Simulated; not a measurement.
Input

```yaml
crystal:
  lattice:
    - [0.0, 2.4251760028, 2.4251760028]
    - [2.4251760028, 0.0, 2.4251760028]
    - [2.4251760028, 2.4251760028, 0.0]
  atoms:
    - { symbol: Co, position: [0.125, 0.125, 0.125], spin: -0.349 }
    - { symbol: Co, position: [0.875, 0.875, 0.875], spin: -0.349 }
hamiltonian:
  xc: pbesol
  pseudopotentials:
    kind: paw
    paw:
      Co: "pseudopotentials/Co.paw"
basis:
  ecutwfc: 420
  fft_grid_basis: typed
kpoints:
  mp_grid: { grid: [18, 18, 18], shift: [0, 0, 0] }
magnetization:
  spin_polarized: true
scf:
  occupations: { method: fermi_dirac, width: 0.05 }
```

and its output:

```
Warning: the record states the generating functional pbe (its physics header spells it `PBE`), which answers neither for hamiltonian.xc's functional nor for the pbesol family's — results may be inconsistent (PPs are generated against a specific XC)
Engine: dft, x86_64-unknown-linux-gnu
Pseudopotentials: kind: paw
Pseudopotential: Co, paw, valence charge 17, recommended cutoff 420 eV (normal) 
Functional definition: PBEsol
  exchange = pbesol_x
  correlation = pbesol_c
Crystal: 2 atoms, lattice volume = 28.527 Å³
Basis set: ecut = 420 eV, 537 PW (Γ)
Bands: 22, of which v1, the nominal top of the filled ones, is band 17 counted from 1 (16 counted from 0)
Symmetry: 48 space group operations
Space group: Fd-3m (ITA 227), of the structure as read, at distance tolerance 3.1e-5 Å
Magnetic group: BNS 227.128 (UNI 1630), of the structure as read, at distance tolerance 3.1e-5 Å
k-points: 195 of 5832
Non-local potential: Co, projectors of the file, l = 0: 3, l = 1: 2, l = 2: 3, l = 3: 1
PAW form: soft (Blöchl's): semilocal exchange-correlation on the pseudo side does not see the compensation charge
PAW frozen core: Co, regenerated for the run's functional, and the local potential with it (the file was generated under x = pbe(κ = 0.804, μ = 0.2195149727645171), c = pbe(β = 0.06672455060314922))
PAW one-centre angular grid: Co, 590 points (default); XC on 64 Gauss nodes
Initial density: superposition of atomic densities (chi_scale 0.1, normalization cell)
Starting moments: Σ|m| = 0.698 μB on 2 of 2 sites
Initial wavefunctions: pseudopotential atomic-orbital guess
Functional: x = pbesol(κ = 0.804, μ = 0.12345679012345678), c = pbesol(β = 0.046)
SCF iter   1: F=—  HF=-10181.234572 eV  |F-HF|=—  |Δ(HF+E_count)|=         —  Δρ=6.97e-2 (↑2.91e-2 ↓6.97e-2)  dr2=1.15e0  dr2_m=1.84e-1  M=-0.224 μB ∫|m|=0.231 μB  β_m=0.30  ethr=3.10e-3  ⟨swp⟩=5.6  Hψ=33493  notcnv=0
Mixer restart at iter 1: flushing history
spin=Collinear: Kerker preconditioning applied to the charge; magnetization (m = ρ↑ − ρ↓) channel mixes plain (no charge-response kernel on spin).
SCF iter   2: F=—  HF=-10181.108580 eV  |F-HF|=—  |Δ(HF+E_count)|=   1.26e-1  Δρ=1.96e-2 (↑1.96e-2 ↓1.84e-2)  dr2=1.91e-1  dr2_m=3.43e-2  M=-0.326 μB ∫|m|=0.332 μB  β_m=0.34  ethr=3.10e-3  ⟨swp⟩=2.5  Hψ=15026  notcnv=0
SCF iter   3: F=—  HF=-10181.914572 eV  |F-HF|=—  |Δ(HF+E_count)|=   8.06e-1  Δρ=1.65e-2 (↑1.65e-2 ↓1.23e-2)  dr2=2.33e-1  dr2_m=2.32e-3  M=-0.393 μB ∫|m|=0.400 μB  β_m=0.66  ethr=5.63e-4  ⟨swp⟩=2.0  Hψ=9972  notcnv=0
SCF iter   4: F=—  HF=-10183.078981 eV  |F-HF|=—  |Δ(HF+E_count)|=    1.16e0  Δρ=2.64e-2 (↑6.68e-3 ↓2.64e-2)  dr2=2.72e-1  dr2_m=3.61e-2  M=-0.606 μB ∫|m|=0.616 μB  β_m=0.38  ethr=5.63e-4  ⟨swp⟩=2.3  Hψ=14167  notcnv=0
SCF iter   5: F=—  HF=-10183.025952 eV  |F-HF|=—  |Δ(HF+E_count)|=   5.30e-2  Δρ=6.48e-3 (↑6.48e-3 ↓6.41e-3)  dr2=4.01e-2  dr2_m=2.83e-4  M=-0.561 μB ∫|m|=0.579 μB  β_m=0.66  ethr=5.63e-4  ⟨swp⟩=2.0  Hψ=13563  notcnv=0
SCF iter   6: F=—  HF=-10183.101394 eV  |F-HF|=—  |Δ(HF+E_count)|=   7.54e-2  Δρ=3.79e-3 (↑3.79e-3 ↓3.27e-3)  dr2=6.37e-3  dr2_m=2.38e-5  M=-0.698 μB ∫|m|=0.722 μB  β_m=0.83  ethr=1.18e-4  ⟨swp⟩=2.8  Hψ=15298  notcnv=0
SCF iter   7: F=—  HF=-10183.114634 eV  |F-HF|=—  |Δ(HF+E_count)|=   1.32e-2  Δρ=1.03e-3 (↑1.03e-3 ↓8.93e-4)  dr2=5.89e-4  dr2_m=1.72e-6  M=-0.677 μB ∫|m|=0.701 μB  β_m=0.91  ethr=1.87e-5  ⟨swp⟩=2.0  Hψ=16044  notcnv=0
SCF iter   8: F=—  HF=-10183.114950 eV  |F-HF|=—  |Δ(HF+E_count)|=   3.16e-4  Δρ=6.60e-4 (↑2.04e-4 ↓6.60e-4)  dr2=4.38e-5  dr2_m=3.88e-5  M=-0.680 μB ∫|m|=0.705 μB  β_m=0.96  ethr=1.73e-6  ⟨swp⟩=2.0  Hψ=15303  notcnv=0
SCF iter   9: F=—  HF=-10183.114950 eV  |F-HF|=—  |Δ(HF+E_count)|=   4.82e-7  Δρ=1.58e-4 (↑1.58e-4 ↓6.14e-5)  dr2=2.03e-6  dr2_m=2.84e-6  M=-0.682 μB ∫|m|=0.707 μB  β_m=0.95  ethr=1.29e-7  ⟨swp⟩=1.8  Hψ=11955  notcnv=0
SCF iter  10: F=—  HF=-10183.114951 eV  |F-HF|=—  |Δ(HF+E_count)|=   2.23e-7  Δρ=1.25e-4 (↑6.32e-5 ↓1.25e-4)  dr2=9.08e-7  dr2_m=2.26e-6  M=-0.684 μB ∫|m|=0.708 μB  β_m=0.98  ethr=5.97e-9  ⟨swp⟩=2.2  Hψ=13548  notcnv=0
SCF iter  11: F=—  HF=-10183.114951 eV  |F-HF|=—  |Δ(HF+E_count)|=   4.57e-8  Δρ=8.06e-6 (↑8.06e-6 ↓5.70e-6)  dr2=1.68e-8  dr2_m=2.75e-9  M=-0.685 μB ∫|m|=0.710 μB  β_m=0.99  ethr=2.67e-9  ⟨swp⟩=2.4  Hψ=12810  notcnv=0
SCF iter  12: F=-10183.114951 eV  HF=-10183.114951 eV  |F-HF|=1.76e-10  |Δ(HF+E_count)|=   1.36e-8  Δρ=1.25e-6 (↑1.13e-6 ↓1.25e-6)  dr2=9.94e-10  dr2_m=9.99e-12  M=-0.685 μB ∫|m|=0.709 μB  ethr=4.93e-11  ⟨swp⟩=1.0  Hψ=23718  notcnv=0
SCF 1 converged in 12 iterations: F = -10183.114951 eV  dr2 = 9.94e-10
Initial density: read from a saved state, or passed on in memory by an earlier SCF of this step, an earlier step, the calling program or the single point that the run made first
Starting moments: Σ|m| = 0.698 μB on 2 of 2 sites; this step starts from the density that it was given
Initial wavefunctions: those read from a saved state, or passed on in memory by an earlier step or the calling program
iter 1 solved again at ethr=2.96e-12 eV; its pass at ethr=2.94e-6 eV (dr2=1.01e-9 eV) is discarded
SCF iter   1: F=—  HF=-10183.114951 eV  |F-HF|=—  |Δ(HF+E_count)|=         —  Δρ=1.26e-6 (↑1.14e-6 ↓1.26e-6)  dr2=1.01e-9  dr2_m=9.63e-12  M=-0.685 μB ∫|m|=0.709 μB  ethr=2.96e-12  ⟨swp⟩=1.0  Hψ=44495  notcnv=0
spin=Collinear: Kerker preconditioning applied to the charge; magnetization (m = ρ↑ − ρ↓) channel mixes plain (no charge-response kernel on spin).
SCF iter   2: F=—  HF=-10183.133296 eV  |F-HF|=—  |Δ(HF+E_count)|=   1.83e-2  Δρ=5.00e-2 (↑1.38e-2 ↓5.00e-2)  dr2=6.02e-1  dr2_m=1.08e-1  M=-2.646 μB ∫|m|=2.753 μB  ethr=2.94e-6  ⟨swp⟩=1.0  Hψ=49365  notcnv=0
SCF iter   3: F=—  HF=-10183.102214 eV  |F-HF|=—  |Δ(HF+E_count)|=   3.11e-2  Δρ=1.37e-2 (↑7.96e-3 ↓1.37e-2)  dr2=6.87e-3  dr2_m=3.02e-2  M=-1.204 μB ∫|m|=1.250 μB  ethr=4.22e-6  ⟨swp⟩=1.0  Hψ=28502  notcnv=0
SCF iter   4: F=—  HF=-10183.114973 eV  |F-HF|=—  |Δ(HF+E_count)|=   1.28e-2  Δρ=7.02e-4 (↑3.82e-4 ↓7.02e-4)  dr2=1.42e-4  dr2_m=1.41e-5  M=-0.676 μB ∫|m|=0.700 μB  ethr=2.94e-6  ⟨swp⟩=1.0  Hψ=24381  notcnv=0
an SCF towards Hund's moment on open shells that bore less, with the run's symmetry operations kept, reached no lower state that the run goes on to. This is no proof of a minimum
SCF converged after 12 iterations
Magnetization: -0.6849 μB (16.6576 up, 17.3424 down)
Absolute magnetization: 0.7099 μB (∫|ρ↑−ρ↓|, with the PAW one-centre terms)
Spin contamination: 0.0030 ħ² per cell (⟨S²⟩ above its minimum at these occupations)
Per-site moments (μB) at R_I (Å): [(-0.337485577377986, 0.866358911167695), (-0.33748557737798623, 0.866358911167695)]
Free energy (F): -10183.114951 eV
Harris-Foulkes:  -10183.114951 eV  (|F-HF|=1.76e-10)
Internal energy: -10183.083387 eV  (E = F + TS)
E sigma→0 (E₀):  -10183.099169 eV
Entropy (-TS):   -0.031564 eV (-15.782 meV/atom)
Fermi energy:    13.025280 eV
--- Per-component energies (eV) ---
  E_band       = -681.822498
  E_kinetic    = 914.393283
  E_local      = -7096.068798  (includes V_loc(G=0)·N_el)
  E_nonlocal   = 916.841300
  E_hartree    = 2989.156315
  E_xc         = -314.141399
  E_vxc        = -407.244248  (∫ρ·V_xc dr)
  E_paw        = -2971.884377  (= ΣΔE_a)
  E_vpaw       = -988.059452  (= ΣTr[D̂ρ^β])
  E_aug_tail   = 0.000141  (compensation charges beyond the density's cutoff)
  E_ewald      = -4621.756689
  E_core_change = 0.376838  (= ΣΔE_core)
  E_smearing   = -0.031564  (= −TS)
  E_closure    = -0.000000  (closes the sum)
  Σ components = -10183.114951   (vs F -10183.114951, Δ=0.00e0)
```

The run behind this (2 atoms in its input) needed 41 s of wall time on 2 threads (processor not recorded). The program was a development build.
